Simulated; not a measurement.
Ga, diamond: geometry optimisation

These are results of DFT, LDA (PW92), plane waves (420 eV) with PAW, scalar-relativistic, not measurements. (PAW data from PBE, frozen cores regenerated.)

k-point mesh 9×9×9, Fermi-Dirac smearing 0.1 eV, no spin polarisation. Cell and atoms relax.

Starting structure:

```cif
data_structure
_symmetry_space_group_name_H-M 'P 1'
_symmetry_Int_Tables_number 1
_cell_length_a 4.2138
_cell_length_b 4.2138
_cell_length_c 4.2138
_cell_angle_alpha 60.000
_cell_angle_beta 60.000
_cell_angle_gamma 60.000
_cell_volume 52.91
loop_
_atom_site_label
_atom_site_type_symbol
_atom_site_fract_x
_atom_site_fract_y
_atom_site_fract_z
_atom_site_occupancy
Ga1 Ga 0.12500 0.12500 0.12500 1
Ga2 Ga 0.87500 0.87500 0.87500 1
```

The pressure at the start is -4.9 GPa. By how much does the volume change?

From 26.45 to 22.88 Å³ per atom, -13.5 %. The final cell has a = 5.678 Å.

How much energy does the relaxation gain?

62.4 meV per atom.

Timing: the run behind this (2 atoms in its input) took 3.5 s of wall time on 2 threads of Arm Neoverse V2. The host was shared, so the time is rough. The program was a development build.
